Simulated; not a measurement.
# Alloy of ZnO and MgO (6 of 8 Zn sites exchanged), 16 atoms with displaced atoms

Wanted: the effect of changed settings on energy, forces, pressure and convergence.

Program: an electronic-structure code, PAW, plane waves. These are calculated values, not measurements.

1 further run of the same task is left out (for a known fault of the program).

**1. The starting cell**

16 atoms (6 Mg, 2 Zn, 8 O); a = 6.577 Å, b = 5.695 Å, c = 5.061 Å, α = 90.00°, β = 90.00°, γ = 90.00°. All atoms were shaken off their sites by about 0.02 Å along each axis.

**2. PBEsol single point**

Contents of in.yaml:

```yaml
crystal:
  lattice:
    - [6.576513, 0.000000, 0.000000]
    - [0.000000, 5.695427, 0.000000]
    - [0.000000, 0.000000, 5.060865]
  atoms:
    - { symbol: Mg, position: [0.252936, 0.169263, 0.486979] }
    - { symbol: Mg, position: [0.000562, 0.671780, 0.492449] }
    - { symbol: Mg, position: [0.498258, 0.670729, 0.496099] }
    - { symbol: Mg, position: [0.999440, 0.333013, 0.997352] }
    - { symbol: Mg, position: [0.502872, 0.327668, 0.988640] }
    - { symbol: Mg, position: [0.253371, 0.832756, 0.992822] }
    - { symbol: Zn, position: [0.749886, 0.165702, 0.492296] }
    - { symbol: Zn, position: [0.751888, 0.827970, 0.987938] }
    - { symbol: O, position: [0.003176, 0.327449, 0.387947] }
    - { symbol: O, position: [0.495705, 0.331842, 0.383536] }
    - { symbol: O, position: [0.249896, 0.828669, 0.381533] }
    - { symbol: O, position: [0.746605, 0.830724, 0.378778] }
    - { symbol: O, position: [0.246713, 0.167025, 0.881336] }
    - { symbol: O, position: [0.999960, 0.671547, 0.890239] }
    - { symbol: O, position: [0.746712, 0.168201, 0.884794] }
    - { symbol: O, position: [0.498689, 0.668774, 0.879615] }
kpoints:
  mp_grid: { grid: [2, 2, 2], shift: [0.5, 0.5, 0.5] }
hamiltonian:
  xc: pbesol
scf:
  occupations: { method: fermi_dirac, width: 0.01 }
output:
  forces: true
  eigenvalues: true
  stress: true
  populations: true
```

Started as:

```sh
$ dft run in.yaml --threads 8 --pin off --max-ram 13300MiB --runs-dir r --events-out ev --progress --plain
```

The base run's log is left out here. Its report gave:

```
                   item            value
            plane waves             3715
               k points                4
                  bands               82
              electrons              132
         SCF iterations                8
       free energy (eV)      -22538.0597
E at zero smearing (eV)      -22538.0597
      Fermi energy (eV)            7.619
   largest force (eV/Å)  0.748 on atom 1
         pressure (GPa)             0.16
```

It took 3.7 s on 8 threads of Arm Neoverse-N1, shared host; peak memory 0.59 GiB.

Top filled level 5.395 eV, lowest empty level 9.844 eV: 4.45 eV apart at a 2×2×2 mesh.

**3. Changed settings: accuracy high**

Edit in.yaml of step 2 so:

```diff
@@ -1 +1,2 @@
+accuracy: high
 crystal:
@@ -28,2 +29,3 @@
   occupations: { method: fermi_dirac, width: 0.01 }
+  max_iter: 80
 output:
@@ -32,2 +34,5 @@
   stress: true
-  populations: true
+  write_density: true
+  write_potential: true
+  elf: true
+  volumetric_format: npy
```

Started as:

```sh
$ dft run in.yaml --threads 8 --pin off --max-ram 13300MiB --runs-dir r --events-out ev --progress --plain
```

What it wrote (excerpt; [...] marks lines left out):

```text
Pseudopotentials: kind: paw
Functional definition: PBEsol
[...]
Crystal: 16 atoms, lattice volume = 189.560 Å³
Basis set: ecut = 420 eV, 3715 PW (Γ), exchange–correlation on 100×90×80 points (8 copies of the dense FFT grid, shifted against one another)
Bands: 82, of which v1, the nominal top of the filled ones, is band 66 counted from 1 (65 counted from 0)
Symmetry: 1 space group operations
Space group: P1 (ITA 1), of the structure as read, at distance tolerance 5.7e-5 Å
k-points: 4 of 8 (time reversal used)
[...]
SCF iter   1: F=—  HF=-22538.153260 eV  |F-HF|=—  |Δ(HF+E_count)|=         —  Δρ=1.45e-2  dr2=3.38e-1  ethr=1.77e-3  ⟨swp⟩=6.0  Hψ=1398  notcnv=0  defer=4
[...]
SCF iter  12: F=-22538.059691 eV  HF=-22538.059691 eV  |F-HF|=1.46e-11  |Δ(HF+E_count)|=  8.37e-11  Δρ=1.69e-7  dr2=4.87e-11  ethr=1.00e-12  ⟨swp⟩=6.0  Hψ=1308  notcnv=0
[...]
SCF converged after 12 iterations
Free energy (F): -22538.059691 eV
[...]
E sigma→0 (E₀):  -22538.059691 eV
Fermi energy:    7.618536 eV
[...]
--- Forces (eV/Å), atoms counted from 1 ---
  atom   1  Mg    -0.24590749    -0.62107913     0.33706696
  atom   2  Mg    -0.28784992    -0.27012694     0.01635179
  atom   3  Mg     0.19551638    -0.27109923    -0.42390192
  atom   4  Mg    -0.15660122    -0.09821404    -0.27870338
  atom   5  Mg    -0.41837516     0.34300345     0.10528763
  atom   6  Mg    -0.19658474     0.30539645    -0.03717910
  atom   7  Zn    -0.06336809    -0.06013892    -0.08311326
  atom   8  Zn    -0.28492986     0.39707229     0.07262170
[...]
--- Stress (GPa, compression-positive) ---
        1.380678      -0.425460      -0.515597
       -0.425460      -2.139685      -0.071296
       -0.515597      -0.071295       1.254128
  P = ⅓ Tr σ = 0.1650 GPa (1.650 kbar)
--- Band table (eV) ---
[...]
```

It took 4.9 s on 8 threads of Arm Neoverse-N1, shared host; peak memory 0.6 GiB.

Against the first run: energy 0.0 meV/atom; forces by 0.000 eV/Å rms; pressure 0.00 GPa; frontier spacing 4.45 eV (base 4.45).

**4. Run again with functional PBE0, cutoff 180 eV**

Edit in.yaml of step 3 so:

```diff
@@ -1,2 +1 @@
-accuracy: high
 crystal:
@@ -25,7 +24,8 @@
   mp_grid: { grid: [2, 2, 2], shift: [0.5, 0.5, 0.5] }
+basis: { ecutwfc: 180 }
 hamiltonian:
-  xc: pbesol
+  xc: pbe0
 scf:
   occupations: { method: fermi_dirac, width: 0.01 }
-  max_iter: 80
+  max_iter: 90
 output:
@@ -34,5 +34 @@
   stress: true
-  write_density: true
-  write_potential: true
-  elf: true
-  volumetric_format: npy
```

Started as:

```sh
$ dft run in.yaml --threads 8 --pin off --max-ram 13300MiB --runs-dir r --events-out ev --progress --plain
```

What it wrote:

```text
[... 1 set-up line as earlier in the session ...]
Functional definition: PBE0
  parameter a = 0.25
  parameter kappa = 0.804
  parameter beta = 0.06672455060314922
  exchange = (1 - a)*pbe_x(kappa = kappa, mu = beta*pi^2/3) + a*exact_x
  correlation = pbe_c(beta = beta)
Crystal: 16 atoms, lattice volume = 189.560 Å³
Basis set: ecut = 180 eV, 1033 PW (Γ), exchange–correlation on 60×50×48 points (8 copies of the dense FFT grid, shifted against one another)
Bands: 82, of which v1, the nominal top of the filled ones, is band 66 counted from 1 (65 counted from 0)
[... 2 set-up lines as earlier in the session ...]
k-points: 4 of 8 (time reversal used)
Non-local potential: Mg, projectors of the file, l = 0: 3, l = 1: 2, l = 2: 1
Non-local potential: Zn, projectors of the file, l = 0: 2, l = 1: 2, l = 2: 3, l = 3: 1
Non-local potential: O, projectors of the file, l = 0: 2, l = 1: 2, l = 2: 1
PAW form: soft (Blöchl's): semilocal exchange-correlation on the pseudo side does not see the compensation charge
PAW frozen core: Mg, regenerated for the run's functional, and the local potential with it (the file was generated under x = pbe(κ = 0.804, μ = 0.2195149727645171), c = pbe(β = 0.06672455060314922))
PAW frozen core: Zn, regenerated for the run's functional, and the local potential with it (the file was generated under x = pbe(κ = 0.804, μ = 0.2195149727645171), c = pbe(β = 0.06672455060314922))
PAW frozen core: O, regenerated for the run's functional, and the local potential with it (the file was generated under x = pbe(κ = 0.804, μ = 0.2195149727645171), c = pbe(β = 0.06672455060314922))
PAW one-centre angular grid: Mg, 110 points (default); XC on 64 Gauss nodes
PAW one-centre angular grid: Zn, 590 points (default); XC on 64 Gauss nodes
PAW one-centre angular grid: O, 110 points (default); XC on 64 Gauss nodes
Initial density: superposition of atomic densities (neutral atoms: chi_scale 0, normalization atom), corrected by the library's trained network
Initial wavefunctions: pseudopotential atomic-orbital guess
Functional: x = pbe(κ = 0.804, μ = 0.2195149727645171), c = pbe(β = 0.06672455060314922), warm-up for x = 0.75 pbe(κ = 0.804, μ = 0.2195149727645171) + 0.25 exact, c = pbe(β = 0.06672455060314922)
SCF iter   1: F=—  HF=-22624.019305 eV  |F-HF|=—  |Δ(HF+E_count)|=         —  Δρ=1.97e-1  dr2=3.48e1  ethr=1.77e-3  ⟨swp⟩=14.0  Hψ=1480  notcnv=0
preconditioner: auto → none  [insulator: Δε(μ)=3.502 eV  Ē_g=13.415 eV  σ=0.010 eV  W_gap=1.00  n_scr=56 (ndim 8)  ℏωp=24.7 eV  f_vac=0.065  D(μ)=0.00/eV (n_scr^D=0)]
SCF iter   2: F=—  HF=-22607.358647 eV  |F-HF|=—  |Δ(HF+E_count)|=    1.67e1  Δρ=6.19e-2  dr2=5.12e0  ethr=1.77e-3  ⟨swp⟩=6.0  Hψ=1134  notcnv=0
SCF iter   3: F=—  HF=-22606.224743 eV  |F-HF|=—  |Δ(HF+E_count)|=    1.13e0  Δρ=3.18e-2  dr2=5.51e-1  ethr=1.77e-3  ⟨swp⟩=4.8  Hψ=846  notcnv=0  defer=4
SCF iter   4: F=—  HF=-22606.203856 eV  |F-HF|=—  |Δ(HF+E_count)|=   2.09e-2  Δρ=8.16e-3  dr2=1.12e-1  ethr=4.18e-4  ⟨swp⟩=5.0  Hψ=875  notcnv=0  defer=4
iter 5 solved again at ethr=2.15e-6 eV; its pass at ethr=8.46e-5 eV (dr2=2.84e-3 eV) is discarded
SCF iter   5: F=—  HF=-22606.165841 eV  |F-HF|=—  |Δ(HF+E_count)|=   3.80e-2  Δρ=1.29e-3  dr2=2.84e-3  ethr=2.15e-6  ⟨swp⟩=2.0  Hψ=1493  notcnv=0
SCF iter   6: F=-22606.165825 eV  HF=-22606.165987 eV  |F-HF|=1.63e-4  |Δ(HF+E_count)|=   1.47e-4  Δρ=5.89e-4  dr2=5.45e-4  ethr=2.15e-6  ⟨swp⟩=4.2  Hψ=794  notcnv=0  defer=4
SCF 1 stopped early in 6 iterations: F = -22606.165825 eV  dr2 = 5.45e-4
Initial density: handed on by an earlier stage of this run
Initial wavefunctions: those handed on with the density
Functional: x = 0.75 pbe(κ = 0.804, μ = 0.2195149727645171) + 0.25 exact, c = pbe(β = 0.06672455060314922)
Frozen-core exchange: fock
SCF iter   1: F=—  HF=-22610.309665 eV  |F-HF|=—  |Δ(HF+E_count)|=         —  Δρ=8.83e-3  dr2=1.14e-1  ethr=4.13e-6  ⟨swp⟩=8.0  Hψ=1388  notcnv=0
preconditioner: auto → none  [insulator: Δε(μ)=6.934 eV  Ē_g=18.409 eV  σ=0.010 eV  W_gap=1.00  n_scr=56 (ndim 8)  ℏωp=24.7 eV  f_vac=0.049  D(μ)=0.00/eV (n_scr^D=0)]
SCF iter   2: F=—  HF=-22610.270886 eV  |F-HF|=—  |Δ(HF+E_count)|=   3.88e-2  Δρ=2.57e-3  dr2=1.46e-2  ethr=4.13e-6  ⟨swp⟩=4.0  Hψ=983  notcnv=0
SCF iter   3: F=—  HF=-22610.318458 eV  |F-HF|=—  |Δ(HF+E_count)|=   4.76e-2  Δρ=9.91e-4  dr2=2.76e-3  ethr=4.13e-6  ⟨swp⟩=5.0  Hψ=917  notcnv=0
SCF iter   4: F=—  HF=-22610.318085 eV  |F-HF|=—  |Δ(HF+E_count)|=   3.73e-4  Δρ=6.88e-4  dr2=1.07e-3  ethr=1.66e-6  ⟨swp⟩=3.0  Hψ=798  notcnv=0
SCF iter   5: F=—  HF=-22610.318516 eV  |F-HF|=—  |Δ(HF+E_count)|=   4.31e-4  Δρ=1.83e-4  dr2=7.88e-5  ethr=7.13e-7  ⟨swp⟩=4.0  Hψ=762  notcnv=0  defer=4
SCF iter   6: F=—  HF=-22610.318565 eV  |F-HF|=—  |Δ(HF+E_count)|=   4.86e-5  Δρ=9.95e-5  dr2=2.46e-5  ethr=5.14e-8  ⟨swp⟩=4.0  Hψ=767  notcnv=0  defer=4
SCF iter   7: F=-22610.318506 eV  HF=-22610.318558 eV  |F-HF|=5.22e-5  |Δ(HF+E_count)|=   6.47e-6  Δρ=1.67e-5  dr2=4.57e-6  ethr=1.55e-8  ⟨swp⟩=3.0  Hψ=734  notcnv=0
SCF 2 stopped early in 7 iterations: F = -22610.318506 eV  dr2 = 4.57e-6
  Residual-converged pass: ⟨swp⟩=3.0  Hψ=629  notcnv=0  max |occ|·‖R‖ = 3.2e-6 eV (tolerance 6.7e-6 eV)  dr2=4.56e-6  dr2_onsite=5.83e-8  max |Δocc| = 0.0e0
hybrid outer 1: dexx = +5.379e-2 eV, tail = 3.72e-4 eV
SCF iter   1: F=—  HF=-22610.319942 eV  |F-HF|=—  |Δ(HF+E_count)|=         —  Δρ=8.76e-5  dr2=1.90e-5  ethr=1.41e-6  ⟨swp⟩=7.0  Hψ=780  notcnv=0
preconditioner: auto → none  [insulator: Δε(μ)=6.927 eV  Ē_g=18.335 eV  σ=0.010 eV  W_gap=1.00  n_scr=56 (ndim 8)  ℏωp=24.7 eV  f_vac=0.056  D(μ)=0.00/eV (n_scr^D=0)]
SCF iter   2: F=—  HF=-22610.319938 eV  |F-HF|=—  |Δ(HF+E_count)|=   4.22e-6  Δρ=2.51e-5  dr2=1.34e-6  ethr=1.01e-8  ⟨swp⟩=3.0  Hψ=696  notcnv=0
SCF iter   3: F=—  HF=-22610.319943 eV  |F-HF|=—  |Δ(HF+E_count)|=   5.42e-6  Δρ=1.78e-5  dr2=3.55e-7  ethr=3.64e-10  ⟨swp⟩=4.0  Hψ=860  notcnv=0  defer=4
SCF iter   4: F=—  HF=-22610.319943 eV  |F-HF|=—  |Δ(HF+E_count)|=   8.57e-8  Δρ=2.53e-6  dr2=1.85e-8  ethr=2.36e-10  ⟨swp⟩=3.8  Hψ=708  notcnv=0
SCF iter   5: F=-22610.319943 eV  HF=-22610.319943 eV  |F-HF|=5.79e-9  |Δ(HF+E_count)|=   9.65e-8  Δρ=2.53e-6  dr2=8.09e-9  ethr=5.85e-12  ⟨swp⟩=4.0  Hψ=852  notcnv=0  defer=4
SCF 3 converged in 5 iterations: F = -22610.319943 eV  dr2 = 8.09e-9
  Residual-converged pass: ⟨swp⟩=2.0  Hψ=559  notcnv=0  max |occ|·‖R‖ = 4.7e-7 eV (tolerance 1.3e-6 eV)  dr2=8.10e-9  dr2_onsite=4.63e-10  max |Δocc| = 0.0e0
[... from here the SCF cycle lines were not kept, up to the last twenty ...]
hybrid outer 2: dexx = +6.458e-6 eV, tail = 2.63e-7 eV, Δε = 6.48e-3 eV (about 2.46e-4 eV left of the loop's levels), ΔF = 2.40e-2 eV/Å (tail 4.16e-3)
SCF iter   1: F=—  HF=-22610.319944 eV  |F-HF|=—  |Δ(HF+E_count)|=         —  Δρ=3.72e-6  dr2=1.91e-8  ethr=9.97e-10  ⟨swp⟩=9.2  Hψ=820  notcnv=0
preconditioner: auto → none  [insulator: Δε(μ)=6.927 eV  Ē_g=18.334 eV  σ=0.010 eV  W_gap=1.00  n_scr=56 (ndim 8)  ℏωp=24.7 eV  f_vac=0.056  D(μ)=0.00/eV (n_scr^D=0)]
SCF iter   2: F=—  HF=-22610.319944 eV  |F-HF|=—  |Δ(HF+E_count)|=   4.34e-9  Δρ=9.49e-7  dr2=2.64e-9  ethr=1.15e-11  ⟨swp⟩=3.0  Hψ=695  notcnv=0
SCF iter   3: F=-22610.319944 eV  HF=-22610.319944 eV  |F-HF|=2.84e-10  |Δ(HF+E_count)|=   1.01e-8  Δρ=7.03e-7  dr2=5.87e-10  ethr=3.02e-12 (applied; sched 1.00e-12)  ⟨swp⟩=3.8  Hψ=729  notcnv=0
SCF 4 converged in 3 iterations: F = -22610.319944 eV  dr2 = 5.87e-10
  Residual-converged pass: ⟨swp⟩=2.0  Hψ=523  notcnv=0  max |occ|·‖R‖ = 7.3e-7 eV (tolerance 1.0e-6 eV)  dr2=5.87e-10  dr2_onsite=8.70e-11  max |Δocc| = 0.0e0
hybrid outer 3: dexx = +1.117e-8 eV, tail = 1.73e-9 eV, Δε = 2.12e-4 eV (about 1.96e-5 eV left of the loop's levels), ΔF = 5.66e-4 eV/Å (tail 1.98e-4)
hybrid SCF converged: 3 outer / 15 inner (+6 warm-up), last move |dexx| = 1.12e-8 eV, tail = 1.73e-9 eV
Stability not checked: this state was not tested for a lower state beside it, because the functional holds exact exchange (a hybrid, or Hartree-Fock), whose exchange loop this test does not read (fock_operator; see scf.lower_state_search)
Free energy (F): -22610.319944 eV
Harris-Foulkes:  -22610.319944 eV  (|F-HF|=2.84e-10)
Internal energy: -22610.319944 eV  (E = F + TS)
E sigma→0 (E₀):  -22610.319944 eV
Fermi energy:    7.124407 eV
--- Per-component energies (eV) ---
  E_band       = -2532.799303
  E_kinetic    = 2384.296699
  E_local      = -15032.015563  (includes V_loc(G=0)·N_el)
  E_nonlocal   = 2069.483118
  E_hartree    = 5539.987316
  E_xc         = -855.861238
  E_vxc        = -906.410334  (∫ρ·V_xc dr)
  E_exx        = -593.726463  (= α·E_x^exact, valence–valence)
  E_paw        = -6378.049370  (= ΣΔE_a)
  E_vpaw       = -941.042441  (= ΣTr[D̂ρ^β])
  E_aug_tail   = 0.368200  (compensation charges beyond the density's cutoff)
  E_ewald      = -9745.553851
  E_core_change = 0.751207  (= ΣΔE_core)
  E_smearing   = -0.000000  (= −TS)
  E_closure    = -0.000001  (closes the sum)
  Σ components = -22610.319944   (vs F -22610.319944, Δ=-3.64e-12)
--- Forces (eV/Å), atoms counted from 1 ---
  atom   1  Mg    -0.27263491    -0.78984829     0.28558886
  atom   2  Mg    -0.33910572    -0.55026466    -0.01030610
  atom   3  Mg     0.19883970    -0.45509125    -0.57816761
  atom   4  Mg    -0.20177771     0.00163318    -0.34447854
  atom   5  Mg    -0.60668515     0.54844665     0.09911644
  atom   6  Mg    -0.25428746     0.28399468    -0.06796769
  atom   7  Zn     0.01994418    -0.20289298    -0.05408705
  atom   8  Zn    -0.15873465     0.37519770     0.06374957
  atom   9  O     -0.18694152     1.16629554    -0.17368306
  atom  10  O      0.30342109     0.85003899    -0.31005393
  atom  11  O      0.00333234     0.62898435     0.24370658
  atom  12  O      0.28402689    -0.28801165     0.77949914
  atom  13  O      0.30633698    -0.06881733     0.18184311
  atom  14  O      0.44506075    -0.85206965    -0.65938572
  atom  15  O      0.62534390     0.25686024     0.24298241
  atom  16  O     -0.16614228    -0.90401732     0.34348984
  max |Σ_I F_I| component: 4.18e-2 eV/Å
--- Stress (GPa, compression-positive) ---
        7.995605      -0.636552      -0.588489
       -0.636552       3.596078      -0.069564
       -0.588489      -0.069563       7.224675
  P = ⅓ Tr σ = 6.2721 GPa (62.721 kbar)
--- Band table (eV) ---
  k-point 0: bands = ["-74.3144", "-74.2287", "-74.1884", "-74.1180", "-74.1007", "-74.0628", "-38.8262", "-38.8085", "-38.7714", "-38.7231", "-38.7077", "-38.6916", "-38.6756", "-38.6412", "-38.6166", "-38.5885", "-38.5512", "-38.5352", "-38.4973", "-38.4869", "-38.4533", "-38.4304", "-38.3721", "-38.3394", "-15.9297", "-15.6617", "-15.6125", "-15.5494", "-15.4717", "-15.3845", "-15.2677", "-15.1220", "-5.8098", "-5.7894", "-5.6066", "-5.5828", "-5.5433", "-5.5236", "-5.4602", "-5.3984", "-5.3316", "-5.1992", "0.0716", "0.3325", "0.7524", "0.8462", "1.0215", "1.2433", "1.3340", "1.8337", "2.0188", "2.2330", "2.3711", "2.4343", "2.4885", "2.5789", "2.6221", "2.7038", "2.9157", "2.9762", "3.0105", "3.0969", "3.2230", "3.3068", "3.4933", "3.6616", "10.5988", "12.5919", "13.0527", "13.8198", "14.1049", "14.3717", "14.5107", "14.6604", "15.9564", "16.2901", "16.5600", "17.0498", "17.3458", "17.7580", "17.8749", "18.5322"]
  k-point 1: bands = ["-74.3147", "-74.2288", "-74.1883", "-74.1182", "-74.1006", "-74.0629", "-38.8301", "-38.8059", "-38.7721", "-38.7253", "-38.7109", "-38.6909", "-38.6798", "-38.6366", "-38.6154", "-38.5834", "-38.5456", "-38.5375", "-38.5034", "-38.4812", "-38.4601", "-38.4239", "-38.3751", "-38.3355", "-15.9295", "-15.6632", "-15.6157", "-15.5484", "-15.4710", "-15.3830", "-15.2695", "-15.1214", "-5.8037", "-5.7909", "-5.6335", "-5.5923", "-5.5366", "-5.4913", "-5.4577", "-5.4002", "-5.3327", "-5.2042", "0.0639", "0.3384", "0.7908", "0.8306", "1.0182", "1.2378", "1.3467", "1.8321", "1.9925", "2.2601", "2.3372", "2.4446", "2.5071", "2.5688", "2.6389", "2.6884", "2.9008", "2.9727", "3.0196", "3.0868", "3.2527", "3.2946", "3.4973", "3.6527", "10.5889", "12.6049", "13.0868", "13.8459", "14.1191", "14.3516", "14.4870", "14.6580", "15.8985", "16.2392", "16.5699", "17.0740", "17.3362", "17.7276", "17.9268", "18.5870"]
  k-point 2: bands = ["-74.3147", "-74.2284", "-74.1883", "-74.1191", "-74.1002", "-74.0625", "-38.8353", "-38.8053", "-38.7728", "-38.7262", "-38.7099", "-38.6914", "-38.6598", "-38.6520", "-38.6064", "-38.5786", "-38.5493", "-38.5286", "-38.5156", "-38.4843", "-38.4680", "-38.4305", "-38.3633", "-38.3366", "-15.9297", "-15.6649", "-15.6129", "-15.5464", "-15.4722", "-15.3837", "-15.2684", "-15.1219", "-5.8041", "-5.7876", "-5.6304", "-5.5903", "-5.5393", "-5.4856", "-5.4578", "-5.4036", "-5.3316", "-5.2064", "0.0610", "0.3384", "0.7758", "0.8459", "1.0085", "1.2454", "1.3341", "1.8409", "1.9885", "2.2447", "2.3478", "2.4459", "2.5015", "2.5688", "2.6401", "2.6907", "2.8909", "2.9767", "3.0226", "3.0954", "3.2417", "3.2867", "3.5163", "3.6491", "10.5904", "12.5971", "13.0890", "13.8413", "14.1342", "14.3545", "14.4728", "14.6509", "15.9446", "16.2258", "16.5625", "17.0914", "17.3196", "17.7659", "17.8653", "18.5523"]
  k-point 3: bands = ["-74.3147", "-74.2287", "-74.1887", "-74.1190", "-74.0994", "-74.0632", "-38.8338", "-38.8057", "-38.7746", "-38.7295", "-38.7056", "-38.6913", "-38.6566", "-38.6503", "-38.6010", "-38.5845", "-38.5479", "-38.5336", "-38.5116", "-38.4896", "-38.4688", "-38.4286", "-38.3636", "-38.3378", "-15.9294", "-15.6649", "-15.6140", "-15.5466", "-15.4734", "-15.3831", "-15.2675", "-15.1226", "-5.8090", "-5.7911", "-5.6114", "-5.5798", "-5.5460", "-5.5198", "-5.4585", "-5.3981", "-5.3351", "-5.2016", "0.0700", "0.3365", "0.7784", "0.8354", "1.0381", "1.2327", "1.3428", "1.8335", "2.0087", "2.2174", "2.3832", "2.4409", "2.4811", "2.5678", "2.6305", "2.6981", "2.9028", "2.9853", "3.0168", "3.0861", "3.2387", "3.3137", "3.4881", "3.6622", "10.5887", "12.6036", "13.0726", "13.8171", "14.1173", "14.3828", "14.5005", "14.6489", "15.9008", "16.2922", "16.5548", "17.1289", "17.2975", "17.7230", "17.9121", "18.5639"]
```

Wall time 13 s (8 threads of Arm Neoverse-N1, shared host); peak memory 0.68 GiB.

Against the first run: forces by 0.231 eV/Å rms; pressure +6.11 GPa; frontier spacing 6.93 eV (base 4.45). Total energies of different functionals, charges or dispersion terms don't compare. These settings are too loose to trust, converged or not.

(Part 1 of 2 ends here.)
